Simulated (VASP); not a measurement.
# P: relaxation with set parts of the cell free, by free to move

P, P1 (no. 1), 8 atoms in the cell. SCAN, constrained relaxation; PAW potentials P (PBE set).

| Free to move | Volume (Å³/atom) | Pressure in a fresh run at the final cell (GPa) | Pressure printed at the end of the relaxation (GPa) | Ionic steps, all stages | Electronic steps, all stages |
|---|---|---|---|---|---|
| atoms | 20.789 | -0.57 | -0.57 | 24 | 193 |
| atoms, shape and volume | 20.376 | -0.02 | -0.02 | 34 | 234 |
| atoms and shape at fixed volume | 20.789 | -0.35 | -0.35 | 32 | 223 |
| shape alone | 20.789 | -2.03 | -2.03 | 9 | 84 |
| shape and volume | 20.201 | 0.00 | 0.01 | 13 | 103 |
| volume alone | 20.269 | 0.00 | 0.00 | 7 | 78 |
| atoms and volume | 20.503 | 0.00 | 0.00 | 27 | 211 |
| atoms and the z components of the lattice | 20.531 | -0.16 | -0.16 | 24 | 190 |
| atoms and the x and y components of the lattice | 20.642 | -0.21 | -0.21 | 34 | 244 |
| atoms and the y and z components of the lattice | 20.375 | -0.10 | -0.10 | 34 | 221 |

Limits: the start was distorted on purpose (random strain, atoms moved at random), so the space group given is the start's and not the crystal's.

## Input of the first row

INCAR.step1:
```
  ALGO = Normal
  EDIFF = 1E-6
  EDIFFG = -0.01
  ENCUT = 350
  IBRION = 2
  ISIF = 2
  ISMEAR = 0
  ISYM = 0
  KPAR = 4
  LASPH = True
  LCHARG = False
  LMIXTAU = True
  LREAL = False
  LWAVE = False
  METAGGA = SCAN
  NELM = 100
  NSW = 80
  POTIM = 0.5
  PREC = Accurate
  SIGMA = 0.05
```

INCAR.step3, as INCAR.step1 but for:
```
- EDIFFG = -0.01
- IBRION = 2
- NSW = 80
- POTIM = 0.5
+ NSW = 0
```

KPOINTS:
```
k-points
0
Gamma
  5 2 4
```

POSCAR.step1:
```
P
1.0
    3.3068750000     -0.0079350000     -0.0034030000
   -0.0263160000     11.0290320000      0.0561530000
   -0.0046920000      0.0233430000      4.5602000000
P
8
Direct
    0.5090400000      0.5976120000      0.5897240000
   -0.0140680000      0.9062520000      0.4132720000
    0.4966710000      0.9048820000      0.0900710000
    0.0083190000      0.5942600000      0.9142920000
   -0.0061250000      0.0934520000      0.5814640000
    0.5125900000      0.4025940000      0.4057620000
   -0.0067620000      0.4013390000      0.0864480000
    0.5003340000      0.0996080000      0.9189680000
```

POSCAR.step3:
```
P
1.0
    3.3068750000     -0.0079350000     -0.0034030000
   -0.0263160000     11.0290320000      0.0561530000
   -0.0046920000      0.0233430000      4.5602000000
P
8
Direct
    0.5024074931      0.5945324811      0.5859596880
    0.9976050503      0.9054580792      0.4141143792
    0.4971014441      0.9052815879      0.0937198338
    0.0029145527      0.5946933101      0.9062982892
    0.9998281894      0.0940458885      0.5894502386
    0.5001682398      0.4059801770      0.4104969092
    0.9994313946      0.4060052869      0.0902592625
    0.5005426359      0.0940021892      0.9097023994
```

Commands (each step's output is kept before the next begins):
```
cat potpaw_PBE.64/P/POTCAR > POTCAR
cp INCAR.step1 INCAR
cp POSCAR.step1 POSCAR
mpirun -np 4 vasp_std > vasp.out
cp CONTCAR POSCAR
mpirun -np 4 vasp_std > vasp.out
# POSCAR: the CONTCAR of the step before
cp INCAR.step3 INCAR
cp POSCAR.step3 POSCAR
mpirun -np 4 vasp_std > vasp.out
```

Changes of the last row against the first:
```
(steps 1 and 2)
- ISIF = 2
+ ISIF = 3
+ LATTICE_CONSTRAINTS = .FALSE. .TRUE. .TRUE.
```

VASP 6.6.1 took 742 s on 4 cores (Intel Xeon Platinum 8259CL @ 2.50GHz (Skylake/Cascade Lake)), a shared host.
